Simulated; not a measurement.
The calculation used DFT PBE, scalar-relativistic, plane waves, PAW. All cells share a 420 eV cutoff and Γ-centred k meshes spaced about 0.3 Å⁻¹ or finer (0.25 for metals, 2π included). No spin polarisation.

All energies are static (0 K, no zero-point motion).

Two relaxed structures of ZnGa4O2:

A.

```
CELL_PARAMETERS angstrom
3.00525 0.00000 0.00000
-1.50262 2.60262 0.00000
0.00000 0.00000 15.63162
ATOMIC_POSITIONS crystal
Zn 0.00000 0.00000 0.50000
Ga 0.33333 0.66667 0.35524
Ga 0.66667 0.33333 0.64476
Ga 0.66667 0.33333 0.91977
Ga 0.33333 0.66667 0.08023
O 0.00000 0.00000 0.30086
O 0.00000 0.00000 0.69914
```

B.

```
CELL_PARAMETERS angstrom
-2.17803 2.17803 6.24135
2.17803 -2.17803 6.24135
2.17803 2.17803 -6.24135
ATOMIC_POSITIONS crystal
Zn 0.00000 0.00000 0.00000
Ga 0.85386 0.43059 0.00000
Ga 0.43059 0.85386 0.00000
Ga 0.14614 0.14614 0.57673
Ga 0.56941 0.56941 0.42327
O 0.25000 0.75000 0.50000
O 0.75000 0.25000 0.50000
```

Question: Which is lower in energy, and by how much?

Answer: B is lower, by 105 meV/atom. A has space group P-3m1 (No. 164), 17.5 Å³/atom and no gap on its mesh; B has space group I-42m (No. 121), 16.9 Å³/atom and no gap. Counting Ga or Zn atoms around O (for each partner element, those within 1.25 times its shortest distance or 1.15 times the sum of covalent radii, where it is the nearest in units of that sum or under 1.3), A has O 3 and B has O 4. Both come from trial cells of a structure search.

Trial moments fell under 0.15 μB along the way in P-3m1 and I-42m; another start might hold them. With atoms moved at random, B came back. A had no clear such test and can be a saddle point.

Wall-clock times with 7 atoms in the input, where recorded: PBE single point (4 runs), 46 s to 2.2 min each; PBE cell relaxation (2 runs), 7.5 to 8.3 min each. They ran on one thread of Intel Xeon at 2.5 GHz (Skylake/Cascade Lake). Launch command: `dft run input.yaml --threads 1 --pin off --max-ram 2560MiB --backend cpu --events-out ev --progress --plain --runs-dir out`. Each time covers all that its run computed. The hosts were shared, so the times are rough. The program was a development build.
